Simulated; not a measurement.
# OsSe in the zincblende structure

Method: PBE, scalar-relativistic; collinear spin; PAW, 420 eV, Γ-centred 10×10×10 mesh, 0.05 eV Gaussian smearing; PAW files: the program's generated set soft_2.

```xyz
2
Lattice="0.0000 2.7546 2.7546 2.7546 0.0000 2.7546 2.7546 2.7546 0.0000" Properties=species:S:1:pos:R:3 pbc="T T T"
Os    0.0000    0.0000    0.0000
Se    1.3773    1.3773    1.3773
```

The start was a prototype's sites filled with these elements, not a measured cell.

Magnetic state: non-magnetic, site spin moments none.

The geometry was relaxed with PBE and stays fixed; the gap of the first row includes a band path, the others are on their meshes. A negative pressure means that the level wants a smaller cell.

```json
{"level": "PBE", "k-mesh": "10×10×10", "gap (eV)": "metal", "P (GPa)": "0.1", "largest spin moment (μB)": "0.00", "rough cost (core-min)": "–"}
{"level": "LDA", "k-mesh": "10×10×10", "gap (eV)": "metal", "P (GPa)": "-7.7", "largest spin moment (μB)": "0.00", "rough cost (core-min)": "–"}
{"level": "PBE with spin–orbit coupling, moments started along [001]", "k-mesh": "10×10×10", "gap (eV)": "metal", "P (GPa)": "1.0", "largest spin moment (μB)": "0.00", "rough cost (core-min)": "0.9"}
{"level": "r²SCAN", "k-mesh": "10×10×10, 500 eV", "gap (eV)": "metal", "P (GPa)": "-3.3", "largest spin moment (μB)": "0.10", "rough cost (core-min)": "0.3"}
```

(1) And under PBEsol (10×10×10): gap, the largest spin moment, pressure?

Answer:

(1) Gap zero (metallic), pressure -5.1 GPa, largest spin moment 0.00 μB.

**Reading the ladder.**

To first order a pressure P at this geometry moves the equilibrium volume by ΔV/V ≈ P/B0, with B0 = 141 GPa from PBE's equation of state: PBE with spin–orbit coupling 0.96/141.0 = +0.7 %, about 21.0 Å³/atom; r²SCAN −3.27/141.0 = −2.3 %, about 20.4 Å³/atom; PBEsol −5.10/141.0 = −3.6 %, about 20.1 Å³/atom; LDA −7.72/141.0 = −5.5 %, about 19.8 Å³/atom (from 20.90). These are estimates, not relaxations.

The pressures rise from LDA over PBEsol to PBE. The gradient terms favour an uneven density and so weaken the binding; PBEsol's are smaller than PBE's, and LDA has none.

Site moments are integrated over atomic spheres, and over Gaussian weights of 0.5 Å with spin–orbit coupling, which catches less, so rows with and without it don't compare exactly; the coupling itself also lowers spin moments.

Levels after the first row that show no cost went on from its state.

Pressures are a third of the stress tensor's trace; costs are rough, on shared cores (AMD EPYC 9R45 96-Core Processor (Zen 5)).
